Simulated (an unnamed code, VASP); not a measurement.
SnS: VASP beside the unnamed code

```
Sn S
1.0
     2.30036   -2.77780    0.00000
     2.30036    2.77780    0.00000
     0.00000    0.00000    3.63769
Sn S
1 1
Direct
  0.00000 0.00000 0.00000
  0.50000 0.50000 0.50000
```

Change from the starting cell: volume scaled by 1.02.

Alike in both runs: task single point; functional PBE; k mesh 8 × 8 × 7; occupations fermi-dirac, width 0.05 eV; no spin polarisation.

|  | VASP | unnamed code |
| --- | --- | --- |
| version | VASP 6.6.1 | unnamed code |
| potentials or method | VASP PAW PBE potentials, release 64 (Sn_d, S) | unnamed-code PAW |
| plane-wave cutoff (eV) | 520 | 420 |
| valence electrons in the cell | 20 | 20 |

The unnamed code gave:

| Item | Value |
| --- | --- |
| gap on the k mesh at the Fermi level (eV) | none |
| pressure (GPa) | -0.7 |
| largest component of the traceless stress (GPa) | 0.07 |

Q: Estimate VASP's values.

A: gap on the k mesh at the Fermi level (eV): none; pressure (GPa): -0.8; largest component of the traceless stress (GPa): 0.07.

A gap of «none» marks a metal or a gap that the smearing closes.

Cost of the runs:

- unnamed code: 1.9 s of wall time on 1 thread of an Intel Xeon at 2.3 GHz, started by `dft run input.yaml --threads 1 --pin off --max-ram 3584MiB --backend cpu --events-out ev --progress --plain --runs-dir out`.

Each run was timed once on a host shared with other jobs, which can slow it. A run may also have computed things that aren't shown. The unnamed code was a development build. These times show the scale of the cost.
